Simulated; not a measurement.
Method: DFT PBE, scalar-relativistic, plane waves, PAW. All cells share a 420 eV cutoff and Γ-centred k meshes spaced at most about 0.3 Å⁻¹ (about 0.25 or finer for metals, 2π included). No spin polarisation.

Each guess is relaxed in cell and atoms at zero pressure, on a coarse mesh first where it starts far from rest and then on a converged one. The steps can't lower the symmetry of the start, but it can rise. Energies are static (0 K, no zero-point motion).

Two unrelaxed guesses for SrSc3Zn:

A.

```
Sr Sc Zn
1.0
     4.61248    0.00000    0.00000
     0.00000    4.61248    0.00000
     0.00000    0.00000    4.61248
Sr Sc Zn
1 3 1
Direct
  0.00000 0.00000 0.00000
  0.50000 0.00000 0.00000
  0.00000 0.50000 0.00000
  0.00000 0.00000 0.50000
  0.50000 0.50000 0.50000
```

B.

```
Sr Sc Zn
1.0
     2.75048   -3.73900    0.00000
     2.75048    3.73900    0.00000
     0.00000    0.00000    5.61103
Sr Sc Zn
1 3 1
Direct
  0.00000 0.00000 0.00000
  0.00000 0.50000 0.50000
  0.50000 0.00000 0.50000
  0.00000 0.00000 0.50000
  0.50000 0.50000 0.00000
```

Task: Which guess leads to the lower structure, and by how much?

Result: B ends lower, by 0.50 eV/atom. A: Pm-3m at 19.6 Å³/atom → Pm-3m (antiperovskite type) at 29.1 Å³/atom; B: Cmmm at 23.1 Å³/atom → P4/mmm at 31.9 Å³/atom. Counting all near atoms (those within 1.25 times the shortest distance at each site; a plus sign parts nearer from farther groups; a slash parts the counts of unlike sites), the end of A has Sr 6, Sc 2, Zn 12+8 and the end of B has Sr 2, Sc 2/4+2, Zn 12. End of A. Conventional cell: a = 5.262 Å. Sr is surrounded by 6 Sc at 2.63 Å; Sc has 2 Sr at 2.63 Å, 4 Zn at 3.72 Å and 8 Sc at 3.72 Å; around Zn lie 12 Sc at 3.72 Å. End of B. Conventional cell: a = 5.225 Å, c = 5.850 Å. Sr is surrounded by 2 Sc at 2.92 Å, 4 Zn at 3.69 Å and 8 Sc at 3.92 Å; Sc on a site of symmetry mmm has 2 Sc at 2.61 Å, 4 Sc at 3.69 Å, 4 Sr at 3.92 Å and 4 Zn at 3.92 Å; around Zn lie 4 Sr at 3.69 Å and 8 Sc at 3.92 Å; 1 more site not described.

Ends held by symmetry can be saddle points. Neither end is the lowest form computed: that has space group P4mm (No. 99) and lies 0.73 eV/atom below the better end. Even the lowest of the cells shown lies +0.87 eV/atom against the elements. Some candidate types were left out of the draw beforehand, so a known form may be missing.
